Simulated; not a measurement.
Li3P, BiF3 type, relaxed with r2SCAN: 7 runs in a PAW code, each a construction of maximally localised Wannier functions. Space group Fm-3m (No. 225), cubic; a = 5.931 Å in the conventional setting, 13.04 Å³ an atom. Li has 4 Li at 2.57 Å and 4 P at 2.57 Å; Li has 8 Li at 2.57 Å and 6 P at 2.97 Å; P has 14 Li at 2.57–2.97 Å. The structure was generated, not taken from experiment, and needn't be the ground state; spin polarisation is off.

```yaml
crystal:
  lattice:
    - [0.00000, 2.96558, 2.96558]
    - [2.96558, 0.00000, 2.96558]
    - [2.96558, 2.96558, 0.00000]
  atoms:
    - { symbol: Li, position: [0.25000, 0.25000, 0.25000] }
    - { symbol: Li, position: [0.75000, 0.75000, 0.75000] }
    - { symbol: Li, position: [0.50000, 0.50000, 0.50000] }
    - { symbol: P, position: [0.00000, 0.00000, 0.00000] }
```

Windows count from the top of the filled bands; a dash means that no such window was set (without an outer window there is no disentanglement). Rows marked drawn have settings drawn at random (some not listed).

```csv
functional,SCF mesh,trial orbitals,functions,mesh,window (eV),frozen (eV),settings,Ω total (Å²),Ω invariant (Å²),largest spread (Å²),least projectability,"interpolation miss of the model's filled bands (eV, to the nearest computed level)"
PBE,6×6×6,"P s, P p",4,6×6×6,–,–,chosen,8.49,6.96,2.12,0.87,0.033
PBE,6×6×6,"P s, P p",4,4×4×4,–,–,chosen,7.72,6.24,1.93,0.86,0.125
PBE,6×6×6,P p,3,6×6×6,–,–,chosen,8.48,8.33,2.83,0.84,0.033
r2SCAN,6×6×6,P p,3,6×6×6,–,–,chosen,8.18,8.05,2.73,0.85,0.027
HSE06,6×6×6,"P s, P p",4,6×6×6,–,–,chosen,8.24,6.72,2.06,0.88,–
PBE,6×6×6,"P s, P p",4,6×6×6,-20.7 to +16.3,–,drawn,4.33,3.29,1.08,0.85,2.587
```

Q: Estimate from these rows what the further settings give.

| functional | SCF mesh | trial orbitals | functions | mesh | window (eV) | frozen (eV) | settings |
| --- | --- | --- | --- | --- | --- | --- | --- |
| r2SCAN | 6×6×6 | P s, P p | 4 | 6×6×6 | – | – | chosen |

A:

| functional | SCF mesh | trial orbitals | functions | mesh | window (eV) | frozen (eV) | settings | Ω total (Å²) | Ω invariant (Å²) | largest spread (Å²) | least projectability | interpolation miss of the model's filled bands (eV, to the nearest computed level) |
| --- | --- | --- | --- | --- | --- | --- | --- | --- | --- | --- | --- | --- |
| r2SCAN | 6×6×6 | P s, P p | 4 | 6×6×6 | – | – | chosen | 8.18 | 6.66 | 2.05 | 0.88 | 0.028 |

For P s, P p with PBE the spread goes 7.72 Å² (4×4×4), 8.49 Å² (6×6×6): finite differences on a coarse mesh understate it.

Time and hardware: 7 timed runs behind this (inputs of 4 atoms) took 1.4 s to 2.8 min of wall time each (median 3.4 s), on 4 threads of Arm Neoverse N1. Launch command: `dft run input.yaml --threads 4 --pin off --max-ram 3686MiB --backend cpu --events-out ev --progress --plain --runs-dir out`. The hosts were shared, so the times are rough. The program was a development build.
